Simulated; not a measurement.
¹⁷⁵Lu nuclear quadrupole resonance in LuVO4

Cell: an entry of the Crystallography Open Database (COD) (listed for 1273 K), its atoms then relaxed with PBE in this cell.

Space group I4_1/amd:1 (No. 141); a = 7.0478, c = 6.3022 Å.

```csv
site,Wyckoff,site symmetry,x,y,z
Lu,4a,-4m2,0.0000,0.5000,0.2500
V,4b,-4m2,0.0000,0.0000,0.5000
O,16h,.m.,0.0000,0.1872,0.3254
```

One atom of each set is listed; the run and its k-mesh use a cell of 12 atoms with edges of 5.90, 5.90, 5.90 Å.

Method: Kohn–Sham DFT, r2SCAN, plane waves and PAW, scalar-relativistic, 500 eV cutoff, Γ-centred 5×5×5 k-points, Fermi–Dirac smearing 0.02 eV.

¹⁷⁵Lu: I = 7/2, Q = 3490 mb (year-2017 value). Static lattice, zero field.

Question: Predict the zero-field ¹⁷⁵Lu lines of each site.

Answer: For I = 7/2 and η = 0 the lines are |C_Q|/14 times 1, 2 and 3; η shifts the lowest up most.

```csv
site,atoms,V_zz (10²¹ V/m²),C_Q (MHz),η,line frequencies (MHz)
Lu,2,14.52,1226,0.00,"87.5, 175.1, 262.6"
```

Question: And for 176Lu (I = 7, Q = 4970 mb) on Lu?

Answer: C_Q scales with Q to 1745 MHz, with lines at 14.4, 43.2, 71.9, 100.7, 129.5, 158.2, 187.0 MHz.

An axis of threefold or higher order runs through Lu, so V_zz lies along it and η is zero.

At this cell the principal stresses reach 6 GPa in size with r2SCAN, which can matter for small gradients. The largest force is 0.3 eV/Å, so the atoms aren't at the calculated equilibrium and relaxing them would move these values. Without spin–orbit coupling the gradients at and beside Lu can be off by some per cent, at some sites by more.

The run took 19 s of wall time (19 s of CPU time) and 1 GiB at its peak, on 1 thread of AMD EPYC 9R45 96-Core Processor (Zen 5) (x86_64; 44 cores open to the job, memory cap 2.5 GiB, no GPU), a shared host with a load of 0.7 a core.
